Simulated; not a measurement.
All numbers below come from an electronic-structure code, DFT PBE, scalar-relativistic, plane waves, PAW. All cells share a 420 eV cutoff and Γ-centred k meshes spaced at most about 0.3 Å⁻¹ (about 0.25 or finer for metals, 2π included). No spin polarisation.

Each guess is relaxed in cell and atoms at zero pressure, on a coarse mesh first where it starts far from rest and then on a converged one. The steps can't lower the symmetry of the start, but it can rise. Energies are static (0 K, no zero-point motion).

Two unrelaxed guesses for Sb2O:

A.

Space group I4/mcm (No. 140). a = 6.799 Å, b = 6.799 Å, c = 5.547 Å, α = 90.00°, β = 90.00°, γ = 90.00°
```csv
atom,site,symmetry,x,y,z
Sb,8h,m.2m,0.1580,0.6580,0.5000
O,4a,422,0.0000,0.0000,0.7500
```

B.

Space group P6/mmm (No. 191). a = 5.087 Å, b = 5.087 Å, c = 3.234 Å, α = 90.00°, β = 90.00°, γ = 120.00°
```tsv
atom	site	symmetry	x	y	z
Sb	2d	-6m2	0.3333	0.6667	0.5000
O	1a	6/mmm	0.0000	0.0000	0.0000
```

Question: Which guess leads to the lower structure, and by how much?

Answer: A ends lower, by 0.40 eV/atom. A: I4/mcm at 21.4 Å³/atom → P4/mmm at 20.2 Å³/atom; B: P6/mmm at 24.2 Å³/atom → P6/mmm at 20.7 Å³/atom. Counting O atoms around Sb (those within 1.25 times the shortest such distance or 1.15 times the sum of covalent radii, 1.27 where that leaves under three; the shortest distance is added where it exceeds 1.18 times the sum of covalent radii), the end of A has Sb 4 from 2.7 Å and the end of B has Sb 6 from 3.2 Å. The end of A and the end of B both hold Sb–Sb bonds in all directions. End of A. Conventional cell: a = 4.458 Å, c = 3.051 Å. Around Sb lie 4 O at 2.70 Å and 6 Sb at 3.05–3.15 Å; around O lie 8 Sb at 2.70 Å and 2 O at 3.05 Å. End of B. Conventional cell: a = 4.869 Å, c = 3.023 Å. Around Sb lie 3 Sb at 2.81 Å, 2 Sb at 3.02 Å and 6 O at 3.19 Å; around O lie 2 O at 3.02 Å and 12 Sb at 3.19 Å (long against the sum of covalent radii).

Ends held by symmetry can be saddle points. Neither end is the lowest form computed: that has space group I4/mmm (No. 139) and lies 0.44 eV/atom below the better end. Even the lowest of the cells shown lies +0.05 eV/atom against the elements. These runs have no spin–orbit coupling, which can matter for Sb. O stands nearly free of neighbours here, and without spin polarisation the energy of such atoms comes out too high. Some structure types and database cells were kept out of the candidates from the start, so a known form may be missing.
